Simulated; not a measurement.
The calculation used an electronic-structure code, DFT PBE, scalar-relativistic, plane waves, PAW. Cutoff 420 eV, Γ-centred meshes of about 0.25 Å⁻¹ or finer for metals and 0.3 Å⁻¹ for insulators (2π included), Gaussian smearing. No spin polarisation.

All energies are static (0 K, no zero-point motion).

Two relaxed structures of Zr₄B₂S:

1. Space group Pm (No. 6), monoclinic, a = 6.001 Å, b = 3.474 Å, c = 6.468 Å, β = 108.3°. Around Zr on its first site lie 3 B at 2.40–2.41 Å and 2 S at 2.70 Å; Zr on its second site has 3 B at 2.38–2.39 Å and 1 S at 2.66 Å; around Zr on its third site lie 3 B at 2.36–2.38 Å and 2 S at 2.71 Å; B on its first site has 6 Zr at 2.38–2.40 Å; S is surrounded by 6 Zr at 2.64–2.71 Å; 2 more sites not described.

2. Space group R-3m (No. 166), trigonal, a = 3.543 Å, c = 33.460 Å. Zr on its first site is surrounded by 3 B at 2.47 Å and 3 S at 2.66 Å; Zr on its second site is surrounded by 3 B at 2.35 Å; around B lie 6 Zr at 2.35–2.47 Å; S is surrounded by 6 Zr at 2.66 Å.

Task: Which is lower in energy, and by how much?

Result: Cell 2 is lower, by 31 meV/atom. Cell 1 has space group Pm (No. 6), 18.3 Å³/atom and no gap on its mesh; cell 2 has space group R-3m (No. 166), 17.3 Å³/atom and no gap. Counting B or S atoms around Zr (for each partner element, those within 1.25 times its shortest distance or 1.15 times the sum of covalent radii, where it is the nearest in units of that sum or under 1.3; a slash parts the counts of unlike sites), cell 1 has Zr 4/5 and cell 2 has Zr 3/6. The denser one is the lower, and pressure would at first widen the difference. Both come from trial cells of a structure search, whose lowest cell (P2/m, 17.7 Å³/atom) lies 72 meV/atom below the lower of the two.

Trial moments fell under 0.15 μB along the way in Pm and R-3m; another start might hold them. Cells relaxed within their symmetry can be saddle points. Some types were kept out of the candidates beforehand, so the set may lack a known form.

Wall-clock times with 7 atoms in the input, where recorded: PBE single point (2 runs), 88 s to 3.1 min each; PBE cell relaxation (3 runs), 11 to 22 min each. They ran on one thread of Intel Xeon at 2.5 GHz (Skylake/Cascade Lake). Launch command: `dft run input.yaml --threads 1 --pin off --max-ram 2560MiB --backend cpu --events-out ev --progress --plain --runs-dir out`. This isn't a like-for-like benchmark. The hosts were shared, and the program was a development build.
